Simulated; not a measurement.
# Ti3Ga on several prototypes: a ranking of structure types by relaxed energy

Program: an electronic-structure code, Python API.

Notebook, run cell by cell (the value of a cell's last expression is shown):

**Cell 1**
```python
from dataclasses import dataclass
import warnings

import dft as az
import numpy as np
```

**Cell 2**
```python
@dataclass(frozen=True)
class RunConfig:
    xc: str = 'PBEsol'
    ecut: int = 320
    n_empty: int = 4
    kspacing: float = 0.26
    occupations: str = 'cold'
    smearing_width: float = 0.1
```

**Cell 3**
```python
cfg = RunConfig()
```

**Cell 4**
```python
def cu3au(a_site, b_site, a):
    return (
        az.Lattice.cubic(a)
        .space_group(221)
        .atom(a_site, (0, 0, 0))
        .atom(b_site, (0, 0.5, 0.5))
    )
```

**Cell 5**
```python
def reo3(first, second, a):
    return (
        az.Lattice.cubic(a)
        .space_group(221)
        .atom(first, (0, 0, 0))
        .atom(second, (0.5, 0, 0))
    )
```

**Cell 6**
```python
def fe3al(A, B, a):
    return (
        az.Lattice.fcc(a)
        .space_group(225)
        .atom(A, (0, 0, 0))
        .atom(B, (0.5, 0.5, 0.5))
        .atom(B, (0.25, 0.25, 0.25))
        .primitive()
    )


def compute(name, crystal):
    calc = (
        crystal.calculation()
        .functional(cfg.xc)
        .basis(cfg.ecut)  # a bare number is in eV
        .accuracy('medium')  # preset for grids and thresholds
        .scf(extra_bands=cfg.n_empty)
        .kpoints(spacing=cfg.kspacing)
        .occupations(cfg.occupations, width=cfg.smearing_width)  # the run then minimises F = E - TS
        .stress()  # positive in compression
        .band_table()
    )
    calc = calc.relax(force_tolerance=0.03, max_steps=40, cell=True)
    return calc.run()

def relaxed_twice(name, crystal):
    # the second pass draws mesh and plane waves anew for the relaxed cell
    first = compute(name, crystal)
    again = az.Crystal(lattice=az.Lattice.of(first.lattice.cell_ang))
    for site in first.report['lattice']['sites']:
        again = again.atom(site['symbol'], site['position_frac'])
    return compute(name, again)
```

**Cell 7**
```python
def pressure_gpa(outcome):
    return float(np.trace(outcome.report['stress_gpa']) / 3)
```

**Cell 8**
```python
def volume_per_atom(outcome):
    return abs(np.linalg.det(outcome.lattice.cell_ang)) / len(outcome.lattice.sites)
```

**Cell 9**
```python
# a is a first guess in angstrom
warnings.simplefilter('ignore', az.DeckWarning)
```

**Cell 10**
```python
phases = {}
phases['Cu3Au'] = cu3au('Ga', 'Ti', 4.03)
phases['ReO3'] = reo3('Ga', 'Ti', 4.4)
phases['Fe3Al'] = fe3al('Ga', 'Ti', 6.4)

done = {}
for name, crystal in phases.items():
    try:
        done[name] = relaxed_twice(name, crystal)
    except az.NonConvergedError as error:
        print(name, 'did not converge:', str(error)[:120])

energy = {name: o.report['energy_sigma0_ev'] / len(o.lattice.sites) for name, o in done.items()}
lowest = min(energy.values())
rows = [(name, len(o.lattice.sites), 1000 * (energy[name] - lowest), pressure_gpa(o), volume_per_atom(o)) for name, o in done.items()]
rows.sort(key=lambda row: row[2])
print('     phase       atoms  dE (meV/atom)     P (GPa)  V (A^3/atom)')
for row in rows:
    print(f'{str(row[0]):>10}  {row[1]:10d}  {row[2]:13.1f}  {row[3]:10.2f}  {row[4]:12.3f}')
print('lowest in energy:', rows[0][0])
```
Output:
```text
     phase       atoms  dE (meV/atom)     P (GPa)  V (A^3/atom)
     Cu3Au           4            0.0       -0.01        15.596
     Fe3Al           4          148.0       -0.01        15.691
      ReO3           4         1853.0        0.02        27.158
lowest in energy: Cu3Au
```

Caveats:
- The settings weren't tested for convergence.
- The cutoff lies under the one recommended for these potentials.
- Spin is left out of this run.
- Under the recommended cutoff a pressure can be off by several GPa, even in sign.
- For the metals among these phases the mesh is modest: differences between phases can be off by up to 40 meV an atom.
- Pressure is positive in compression.
- The cells are built on prototypes, so most aren't the phase found in nature. Rows bear the name of their start, and a relaxation keeps or raises the symmetry. Differences under about 40 meV an atom lie within the error of mesh and functional.
- The script silences the warnings on its input, which a real study should read.
- Run time: 3.1 min on 1 thread of Arm Neoverse N1, on a shared host, peak memory 0.45 GiB.
